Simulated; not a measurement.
# linear Co chain, moments started antiparallel under tension and compression

Wanted: energy, moment and open channels of the linear Co chain, moments started antiparallel from 12 % compression to 30 % stretch.

Program: an electronic-structure code. Level of theory: DFT PBE, plane waves, PAW; relaxation of a chain's period, in the first sound run; inputs show where later runs differ. Results are calculated unless marked as measured.

In doubt: warnings of the run leave room for a lower electronic state, so energies may not be the lowest and differences between runs may mislead.

## Step 1: Set-up

The cell holds 2 atoms: 2 Co. Cell: a = 7.500 Å, b = 7.500 Å, c = 4.788 Å, α = 90.0°, β = 90.0°, γ = 90.0°. Vacuum lies along a and b. The structure's axis is c.

## Step 2: Relaxing the period

Band widths follow the bond lengths, so the chain is relaxed first. The atoms and the third cell vector are free; the box across stays fixed as vacuum. Moments are seeded so that a magnetic state can form if it lies lower. A Fermi-Dirac smearing is set since the result may be a metal. The pressure printed is a third of the stress's trace over the whole box, vacuum included; only the stress along the axis is relaxed.

input.yaml

```yaml
crystal:
  lattice:
    - [7.5, 0.0, 0.0]
    - [0.0, 7.5, 0.0]
    - [0.0, 0.0, 4.788]
  atoms:
    - { symbol: Co, position: [0.5, 0.5, 0.0], spin: 2.0 }
    - { symbol: Co, position: [0.5, 0.5, 0.5], spin: -2.0 }
magnetization:
  spin_polarized: true
kpoints:
  mp_grid: { grid: [1, 1, 17] }
scf:
  occupations: { method: fermi_dirac, width: 0.05 }
hamiltonian:
  xc: pbe
relax:
  cell: { fix: [a, b, alpha, beta, gamma] }
  max_steps: 60
```

Run with:

```
$ dft run input.yaml --threads 4 --pin off --max-ram 8192MiB --backend cpu --events-out ev --progress --plain --runs-dir out
```

Numbers of over 12 decimals in the logs are rounded to 6 here.

Log:

```text
Engine: dft, aarch64-unknown-linux-gnu
Pseudopotentials: kind: paw
Pseudopotential: Co, paw, valence charge 17, recommended cutoff 420 eV (normal), Co.paw
Functional definition: PBE
  parameter kappa = 0.804
  parameter beta = 0.066725
  exchange = pbe_x(kappa = kappa, mu = beta*pi^2/3)
  correlation = pbe_c(beta = beta)
Crystal: 2 atoms, lattice volume = 269.325 Å³
Basis set: ecut = 420 eV, 5249 PW (Γ), exchange–correlation on 108×108×72 points (8 copies of the dense FFT grid, shifted against one another)
Bands: 23, of which v1, the nominal top of the filled ones, is band 17 counted from 1 (16 counted from 0)
Symmetry: 16 space group operations
Space group: P4/mmm (ITA 123), of the structure as read, at distance tolerance 6.5e-5 Å
Magnetic group: BNS 123.348 (UNI 1008), of the structure as read, at distance tolerance 6.5e-5 Å
k-points: 9 of 17
Non-local potential: Co, projectors of the file, l = 0: 3, l = 1: 2, l = 2: 3, l = 3: 1
PAW form: soft (Blöchl's): semilocal exchange-correlation on the pseudo side does not see the compensation charge
PAW one-centre angular grid: Co, 590 points (default); XC on 64 Gauss nodes
Initial density: superposition of atomic densities (neutral atoms: chi_scale 0, normalization atom)
Starting moments: Σ|m| = 4 μB on 2 of 2 sites
Starting magnetic order: antiferromagnet; a translation exchanges its spin sublattices: spin-degenerate at every k-point
Initial wavefunctions: pseudopotential atomic-orbital guess
Functional: x = pbe(κ = 0.804, μ = 0.219515), c = pbe(β = 0.066725)
SCF iter   1: F=—  HF=-10243.103825 eV  |F-HF|=—  |Δ(HF+E_count)|=         —  Δρ=1.98e-2 (↑1.98e-2 ↓1.98e-2)  dr2=3.28e0  dr2_m=1.94e-1  M=0.000 μB ∫|m|=4.326 μB  β_m=0.30  ethr=3.10e-3  ⟨swp⟩=6.9  Hψ=1012  notcnv=0
Mixer restart at iter 1: flushing history
preconditioner: auto → LDOS  [metal: Δε(μ)=0.001 eV  Ē_g=3.594 eV  σ=0.050 eV  W_gap=0.01  n_scr=38 (ndim 8)  ℏωp=9.6 eV  f_vac=0.694  D(μ)=31.13/eV (n_scr^D=438)]
spin=Collinear: LDOS preconditioning applied to the charge; magnetization (m = ρ↑ − ρ↓) channel mixes plain (no charge-response kernel on spin).
SCF iter   2: F=—  HF=-10243.755194 eV  |F-HF|=—  |Δ(HF+E_count)|=   6.51e-1  Δρ=1.05e-2 (↑1.05e-2 ↓1.05e-2)  dr2=1.08e0  dr2_m=9.53e-2  M=0.000 μB ∫|m|=4.338 μB  β_m=0.49  ethr=3.10e-3  ⟨swp⟩=2.8  Hψ=415  notcnv=0
SCF iter   3: F=—  HF=-10244.641683 eV  |F-HF|=—  |Δ(HF+E_count)|=         —  Δρ=9.74e-3 (↑9.74e-3 ↓9.74e-3)  dr2=1.89e-1  dr2_m=1.09e-1  M=0.000 μB ∫|m|=4.403 μB  β_m=0.49  ethr=3.10e-3  ⟨swp⟩=3.0  Hψ=365  notcnv=0
Mixer restart at iter 3: flushing history
SCF iter   4: F=—  HF=-10245.489256 eV  |F-HF|=—  |Δ(HF+E_count)|=         —  Δρ=1.29e-2 (↑1.29e-2 ↓1.29e-2)  dr2=1.52e-1  dr2_m=2.09e-1  M=0.000 μB ∫|m|=4.570 μB  β_m=1.00  ethr=5.56e-4  ⟨swp⟩=2.8  Hψ=390  notcnv=0
Mixer restart at iter 4: flushing history
SCF iter   5: F=—  HF=-10245.343087 eV  |F-HF|=—  |Δ(HF+E_count)|=   1.46e-1  Δρ=3.28e-3 (↑3.28e-3 ↓3.28e-3)  dr2=1.86e-2  dr2_m=1.79e-2  M=0.000 μB ∫|m|=4.487 μB  β_m=0.49  ethr=1.47e-4  ⟨swp⟩=3.1  Hψ=456  notcnv=0
SCF iter   6: F=—  HF=-10245.362281 eV  |F-HF|=—  |Δ(HF+E_count)|=   1.92e-2  Δρ=2.01e-3 (↑2.01e-3 ↓2.01e-3)  dr2=2.20e-3  dr2_m=8.45e-3  M=0.000 μB ∫|m|=4.485 μB  β_m=0.64  ethr=5.46e-5  ⟨swp⟩=2.3  Hψ=417  notcnv=0
SCF iter   7: F=—  HF=-10245.364150 eV  |F-HF|=—  |Δ(HF+E_count)|=   1.87e-3  Δρ=1.19e-3 (↑1.19e-3 ↓1.19e-3)  dr2=1.41e-3  dr2_m=2.91e-3  M=0.000 μB ∫|m|=4.469 μB  β_m=0.82  ethr=6.46e-6  ⟨swp⟩=2.0  Hψ=357  notcnv=0
SCF iter   8: F=—  HF=-10245.366830 eV  |F-HF|=—  |Δ(HF+E_count)|=   2.68e-3  Δρ=8.57e-5 (↑8.57e-5 ↓8.57e-5)  dr2=2.27e-5  dr2_m=9.68e-6  M=0.000 μB ∫|m|=4.458 μB  β_m=0.86  ethr=4.14e-6  ⟨swp⟩=2.0  Hψ=396  notcnv=0
SCF iter   9: F=—  HF=-10245.366856 eV  |F-HF|=—  |Δ(HF+E_count)|=   2.55e-5  Δρ=1.97e-5 (↑1.97e-5 ↓1.97e-5)  dr2=4.08e-7  dr2_m=7.13e-7  M=0.000 μB ∫|m|=4.458 μB  β_m=0.93  ethr=6.69e-8  ⟨swp⟩=2.0  Hψ=338  notcnv=0
SCF iter  10: F=—  HF=-10245.366860 eV  |F-HF|=—  |Δ(HF+E_count)|=   4.04e-6  Δρ=3.84e-6 (↑3.84e-6 ↓3.84e-6)  dr2=4.04e-8  dr2_m=1.74e-8  M=0.000 μB ∫|m|=4.458 μB  β_m=0.97  ethr=1.20e-9  ⟨swp⟩=2.0  Hψ=392  notcnv=0
SCF iter  11: F=-10245.366860 eV  HF=-10245.366860 eV  |F-HF|=1.92e-8  |Δ(HF+E_count)|=   4.17e-7  Δρ=1.71e-6 (↑1.71e-6 ↓1.71e-6)  dr2=1.89e-8  dr2_m=7.62e-10  M=0.000 μB ∫|m|=4.458 μB  ethr=1.19e-10  ⟨swp⟩=2.4  Hψ=748  notcnv=0
SCF 1 converged in 11 iterations: F = -10245.366860 eV  dr2 = 1.89e-8
  greatest PAW one-centre occupation: 1.003 electrons in one spin orbital (limit 2), on the Co atom at site 1 (counted from 0), in its partial waves of l = 1
relax step   1: F+E_penalty+E_count = -10245.36685998 eV  Δ(F+E_penalty+E_count) = +0.000e0 eV  max|allowed force component| = 0.000e0 eV/Å  Δτ_max = 0.0000 Å  P = -0.422 GPa  Ω = 269.325 Å³  fix = [a, b, alpha, beta, gamma]  reactions: a -0.117, b -0.117 GPa  (11 SCF iters, dr2 threshold 1.00e-7 eV, accepted)
Crystal: 2 atoms, lattice volume = 266.180 Å³
Basis set: ecut = 420 eV, 5191 PW (Γ), exchange–correlation on 108×108×72 points (8 copies of the dense FFT grid, shifted against one another)
Initial density: handed on by an earlier stage of this run
Starting moments: Σ|m| = 4 μB on 2 of 2 sites; this step starts from the density that it was given
Initial wavefunctions: those handed on with the density
iter 1 solved again at ethr=3.78e-6 eV; its pass at ethr=3.10e-3 eV (dr2=1.28e-3 eV) is discarded
SCF iter   1: F=—  HF=-10245.385158 eV  |F-HF|=—  |Δ(HF+E_count)|=         —  Δρ=9.03e-4 (↑9.03e-4 ↓9.03e-4)  dr2=1.50e-3  dr2_m=1.42e-3  M=0.000 μB ∫|m|=4.425 μB  β_m=0.65  ethr=3.78e-6  ⟨swp⟩=2.4  Hψ=1217  notcnv=0
preconditioner: auto → LDOS  [metal: Δε(μ)=0.078 eV  Ē_g=3.702 eV  σ=0.050 eV  W_gap=0.36  n_scr=8 (ndim 8)  ℏωp=9.7 eV  f_vac=0.724  D(μ)=6.26/eV (n_scr^D=38)]
spin=Collinear: LDOS preconditioning applied to the charge; magnetization (m = ρ↑ − ρ↓) channel mixes plain (no charge-response kernel on spin).
SCF iter   2: F=—  HF=-10245.384737 eV  |F-HF|=—  |Δ(HF+E_count)|=   4.21e-4  Δρ=3.60e-4 (↑3.60e-4 ↓3.60e-4)  dr2=1.96e-4  dr2_m=2.09e-4  M=0.000 μB ∫|m|=4.424 μB  β_m=0.56  ethr=3.78e-6  ⟨swp⟩=2.0  Hψ=393  notcnv=0
SCF iter   3: F=—  HF=-10245.384921 eV  |F-HF|=—  |Δ(HF+E_count)|=   1.84e-4  Δρ=2.62e-4 (↑2.62e-4 ↓2.62e-4)  dr2=8.52e-5  dr2_m=1.29e-4  M=0.000 μB ∫|m|=4.422 μB  β_m=0.65  ethr=5.77e-7  ⟨swp⟩=2.0  Hψ=391  notcnv=0
[...]
relax step   4: F+E_penalty+E_count = -10245.43068315 eV  Δ(F+E_penalty+E_count) = -1.928e-2 eV  max|allowed force component| = 0.000e0 eV/Å  Δτ_max = 0.0000 Å  P = -0.354 GPa  Ω = 251.654 Å³  energy of the carried Pulay correction = +1.794e-3 eV  fix = [a, b, alpha, beta, gamma]  reactions: a -0.127, b -0.127 GPa  (10 SCF iters, dr2 threshold 1.74e-7 eV, accepted)
[...]
relax step   5: F+E_penalty+E_count = -10245.44397003 eV  Δ(F+E_penalty+E_count) = -1.329e-2 eV  max|allowed force component| = 0.000e0 eV/Å  Δτ_max = 0.0000 Å  P = +0.219 GPa  Ω = 238.525 Å³  energy of the carried Pulay correction = +3.209e-3 eV  fix = [a, b, alpha, beta, gamma]  reactions: a -0.131, b -0.131 GPa  (9 SCF iters, dr2 threshold 2.00e-7 eV, accepted)
[...]
relax step   6: F+E_penalty+E_count = -10245.45462677 eV  Δ(F+E_penalty+E_count) = -1.066e-2 eV  max|allowed force component| = 0.000e0 eV/Å  Δτ_max = 0.0000 Å  P = -0.186 GPa  Ω = 245.510 Å³  energy of the carried Pulay correction = +2.447e-3 eV  fix = [a, b, alpha, beta, gamma]  reactions: a -0.130, b -0.130 GPa  (8 SCF iters, dr2 threshold 2.00e-7 eV, accepted)
[...]
relax step   7: F+E_penalty+E_count = -10245.45680445 eV  Δ(F+E_penalty+E_count) = -2.178e-3 eV  max|allowed force component| = 0.000e0 eV/Å  Δτ_max = 0.0000 Å  P = -0.085 GPa  Ω = 243.424 Å³  energy of the carried Pulay correction = +2.673e-3 eV  fix = [a, b, alpha, beta, gamma]  reactions: a -0.131, b -0.131 GPa  (7 SCF iters, dr2 threshold 2.00e-7 eV, accepted)
Basis set: ecut = 420 eV, 4783 PW (Γ), exchange–correlation on 108×108×60 points (8 copies of the dense FFT grid, shifted against one another)
Initial wavefunctions: pseudopotential atomic-orbital guess (no wavefunctions were taken with the density)
iter 1 solved again at ethr=5.00e-7 eV; its pass at ethr=3.10e-3 eV (dr2=1.70e-4 eV) is discarded
SCF iter   1: F=—  HF=-10245.454716 eV  |F-HF|=—  |Δ(HF+E_count)|=         —  Δρ=8.71e-5 (↑8.71e-5 ↓8.71e-5)  dr2=1.36e-5  dr2_m=9.46e-7  M=0.000 μB ∫|m|=3.377 μB  β_m=0.65  ethr=5.00e-7  ⟨swp⟩=3.0  Hψ=1504  notcnv=0
preconditioner: auto → LDOS  [metal: Δε(μ)=0.079 eV  Ē_g=3.972 eV  σ=0.050 eV  W_gap=0.36  n_scr=8 (ndim 8)  ℏωp=10.1 eV  f_vac=0.721  D(μ)=4.73/eV (n_scr^D=38)]
spin=Collinear: LDOS preconditioning applied to the charge; magnetization (m = ρ↑ − ρ↓) channel mixes plain (no charge-response kernel on spin).
SCF iter   2: F=—  HF=-10245.454530 eV  |F-HF|=—  |Δ(HF+E_count)|=   1.86e-4  Δρ=4.78e-5 (↑4.78e-5 ↓4.78e-5)  dr2=1.28e-5  dr2_m=5.25e-7  M=0.000 μB ∫|m|=3.377 μB  β_m=0.54  ethr=4.00e-8  ⟨swp⟩=2.0  Hψ=391  notcnv=0
SCF iter   3: F=—  HF=-10245.454528 eV  |F-HF|=—  |Δ(HF+E_count)|=   2.80e-6  Δρ=1.83e-5 (↑1.83e-5 ↓1.83e-5)  dr2=1.13e-6  dr2_m=8.58e-8  M=0.000 μB ∫|m|=3.377 μB  β_m=0.63  ethr=3.76e-8  ⟨swp⟩=2.0  Hψ=267  notcnv=0
SCF iter   4: F=—  HF=-10245.454529 eV  |F-HF|=—  |Δ(HF+E_count)|=   1.05e-6  Δρ=9.39e-6 (↑9.39e-6 ↓9.39e-6)  dr2=3.98e-7  dr2_m=4.44e-8  M=0.000 μB ∫|m|=3.376 μB  β_m=0.74  ethr=3.33e-9  ⟨swp⟩=2.0  Hψ=336  notcnv=0
SCF iter   5: F=—  HF=-10245.454528 eV  |F-HF|=—  |Δ(HF+E_count)|=   2.84e-7  Δρ=2.04e-6 (↑2.04e-6 ↓2.04e-6)  dr2=2.28e-8  dr2_m=1.66e-9  M=0.000 μB ∫|m|=3.376 μB  β_m=0.81  ethr=1.17e-9  ⟨swp⟩=2.0  Hψ=269  notcnv=0
SCF iter   6: F=—  HF=-10245.454528 eV  |F-HF|=—  |Δ(HF+E_count)|=   1.02e-8  Δρ=2.29e-7 (↑2.29e-7 ↓2.29e-7)  dr2=9.85e-11  dr2_m=6.50e-12  M=0.000 μB ∫|m|=3.376 μB  β_m=0.85  ethr=6.71e-11  ⟨swp⟩=2.0  Hψ=284  notcnv=0
SCF iter   7: F=—  HF=-10245.454528 eV  |F-HF|=—  |Δ(HF+E_count)|=   5.50e-8  Δρ=4.35e-8 (↑4.35e-8 ↓4.35e-8)  dr2=6.39e-12  dr2_m=6.06e-13  M=0.000 μB ∫|m|=3.376 μB  β_m=0.87  ethr=1.00e-12  ⟨swp⟩=2.0  Hψ=326  notcnv=0
SCF iter   8: F=-10245.454528 eV  HF=-10245.454528 eV  |F-HF|=1.46e-11  |Δ(HF+E_count)|=  3.13e-10  Δρ=1.02e-8 (↑1.02e-8 ↓1.02e-8)  dr2=2.27e-13  dr2_m=1.02e-13  M=0.000 μB ∫|m|=3.376 μB  ethr=1.00e-12  ⟨swp⟩=4.0  Hψ=822  notcnv=0
SCF 8 converged in 8 iterations: F = -10245.454528 eV  dr2 = 2.27e-13
relax step   8: F+E_penalty+E_count = -10245.45452843 eV  Δ(F+E_penalty+E_count) = +2.276e-3 eV  max|allowed force component| = 0.000e0 eV/Å  Δτ_max = 0.0000 Å  P = -0.088 GPa  Ω = 243.424 Å³  fix = [a, b, alpha, beta, gamma]  reactions: a -0.131, b -0.131 GPa  stress off target by 3.66e-4 GPa on what of the cell is left free  SCF on the basis re-selected at this cell (its energy is not comparable with the rows above)  (8 SCF iters)
basis re-selected at this cell: Δ(F+E_penalty+E_count) = +2.276e-3 eV, ΔP = -0.002 GPa vs the last step (what re-selecting the basis moved, of the pressure what is left beyond the Pulay correction that the steps carried, after the strain that the cell walked since its last selection, with what the two solves' SCF thresholds leave and, on support functions, any second-order correction that the steps lacked; it is no measure of the basis error at this ecutwfc). The dense FFT grid was sized anew with the basis: this SCF ran on 54×54×30 points, the steps before it on 54×54×36, so part of this shift can come from that change (see relax.cell in the input reference). [rest of the remark cut]
WARN: an SCF from ferromagnetic starting moments (-2.00, -2.00 Bohr magnetons, atom by atom) was not made, by what the run has read of turns of its moments that order reads lower: the deck asks for what bars it, or types moments that do (magnetization.spin_polarized, in the input reference, names some of the keys), or the run goes by scf.lower_state_search: light, the default, which as a rule tries one only behind a  [...]
SCF converged after 8 iterations
Magnetization: 0.0000 μB (17.0000 up, 17.0000 down)
Absolute magnetization: 3.3765 μB (∫|ρ↑−ρ↓|, with the PAW one-centre terms)
Spin contamination: 1.2727 ħ² per cell (⟨S²⟩ above its minimum at these occupations)
Per-site moments (μB) at R_I (Å): [(1.413165, 0.892553), (-1.413165, 0.892553)]
Free energy (F): -10245.454528 eV
Harris-Foulkes:  -10245.454528 eV  (|F-HF|=1.46e-11)
Internal energy: -10245.414168 eV  (E = F + TS)
E sigma→0 (E₀):  -10245.434348 eV
Entropy (-TS):   -0.040361 eV (-20.180 meV/atom)
Fermi energy:    -2.350383 eV
--- Per-component energies (eV) ---
  E_band       = -1187.423902
  E_kinetic    = 902.576101
  E_local      = -14417.001957  (includes V_loc(G=0)·N_el)
  E_nonlocal   = 928.690275
  E_hartree    = 6400.590676
  E_xc         = -309.238564
  E_vxc        = -398.124216  (∫ρ·V_xc dr)
  E_paw        = -3045.533924  (= ΣΔE_a)
  E_vpaw       = -1004.745576  (= ΣTr[D̂ρ^β])
  E_aug_tail   = 0.000162  (compensation charges beyond the density's cutoff)
  E_ewald      = -705.496937
  E_smearing   = -0.040361  (= −TS)
  E_closure    = -0.000000  (closes the sum)
  Σ components = -10245.454528   (vs F -10245.454528, Δ=0.00e0)
--- Forces (eV/Å), atoms counted from 1 ---
  atom   1  Co     0.00000000    -0.00000000     0.00000000
  atom   2  Co     0.00000000     0.00000000     0.00000000
  max |Σ_I F_I| component: 2.02e-28 eV/Å
--- Stress (GPa, compression-positive) ---
       -0.131201       0.000000       0.000000
        0.000000      -0.131201       0.000000
        0.000000       0.000000      -0.000366
  P = ⅓ Tr σ = -0.0876 GPa (-0.876 kbar)
--- Relaxed structure (7 steps of the walk, 7 accepted, 1 SCFs on fresh bases) ---
  F+E_penalty+E_count = -10245.45452843 eV   max|allowed force component| = 0.000e0 eV/Å   (the final SCF, on the basis selected at the relaxed cell)
  cell:  # Å, volume = 243.4235 Å³
    - [7.5, 0.0, 0.0]
    - [0.0, 7.5, 0.0]
    - [0.0, 0.0, 4.327530]
  atoms:
    - { symbol: Co, position: [0.5, 0.5, 0.0] }
    - { symbol: Co, position: [0.5, 0.5, 0.5] }
```

It took 55 s on 4 threads of Arm Neoverse N1, shared host; peak memory 0.58 GiB.

Relaxation path:

```tsv
step	energy less that of the first step (eV)	largest force component (eV/Å)	pressure (GPa)	volume (Å³)
1	0.0000	0.0000	-0.42	269.32
2	-0.0181	0.0000	-0.34	266.18
3	-0.0445	0.0000	-0.17	256.59
4	-0.0638	0.0000	-0.35	251.65
5	-0.0771	0.0000	0.22	238.52
6	-0.0878	0.0000	-0.19	245.51
7	-0.0899	0.0000	-0.09	243.42
8*	-0.0877	0.0000	-0.09	243.42
```

Relaxation steps marked * repeat the geometry before them on a plane-wave basis chosen anew for their cell, so energy and pressure can jump there.

The run keeps the 16 symmetry operations that it works with, so distortions that break them were not tested.

```tsv
cell as run	before	after	change
c (Å)	4.788	4.328	-9.6 %
```

Final coordinates:

```xyz
2
Lattice="7.5000 0.0000 0.0000 0.0000 7.5000 0.0000 0.0000 0.0000 4.3275" Properties=species:S:1:pos:R:3
Co    3.7500    3.7500    0.0000
Co    3.7500    3.7500    2.1638
```

Numbers from this step:

```yaml
energy_at_zero_smearing: -10245.4343 eV
absolute_moment: 3.376 μB
cell_length_along_the_wire: 4.328 Å
```

Site moment by atom:

```tsv
atom	site moment (μB)
Co1	1.41
Co2	-1.41
```

The cell's length comes to 4.328 Å with an absolute moment of 3.38 μB a cell.

(Part 1 of 3 ends here.)

[Logs are printed without paths, hosts, clocks, repeated set-up lines and the standing remarks that a program may print on its own settings, such as how far it seeks lower states.]

[Hosts, paths, dates, database ids (printed as entryN), source tags and the programs' standing remarks are cut or masked in the printed files.]
